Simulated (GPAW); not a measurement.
GaF:

```
CELL_PARAMETERS angstrom
2.88766 0.00000 0.00000
0.00000 2.88766 0.00000
0.00000 0.00000 3.91613
ATOMIC_POSITIONS crystal
Ga 0.00000 0.00000 0.00000
F 0.50000 0.50000 0.50000
```

The cell was built by a generator and needn't be a form met in nature.

Base run:

| Quantity | Value |
| --- | --- |
| Program | GPAW 26.7.0 |
| Functional | GLLB-SC |
| Potentials or basis | the program's PAW data sets (release 1.2.1) made for this functional |
| Cutoff | 600 eV |
| Basis | pw |
| k mesh | 7 × 7 × 6 |
| Occupations | fermi-dirac, width 0.001 eV |
| Spin | no spin polarisation |

Its results: band gap on the k mesh, kohn-sham part alone 0.80 eV, indirect (least direct gap 2.42 eV).

Question: The run is repeated on the same cell with these changes: functional from GLLB-SC to RPBE. What comes out?

Answer: Band gap on the k mesh 0.73 eV, indirect (least direct gap 2.00 eV).

Caveats: the long-wavelength limit can be off by a per cent or two; an odd mesh through Γ misses points on the zone boundary, where band edges often lie; a model potential gives levels but no total energy (some runs); response on these states lacks terms of the Hamiltonian (some runs).

Not every run made on this cell is shown here.

Time and hardware: of two timed runs behind this (inputs of 2 atoms), the shorter took 4 min of wall time and the longer 4.3 min, on one thread of Arm Neoverse V1. The hosts were shared, so the times are rough.
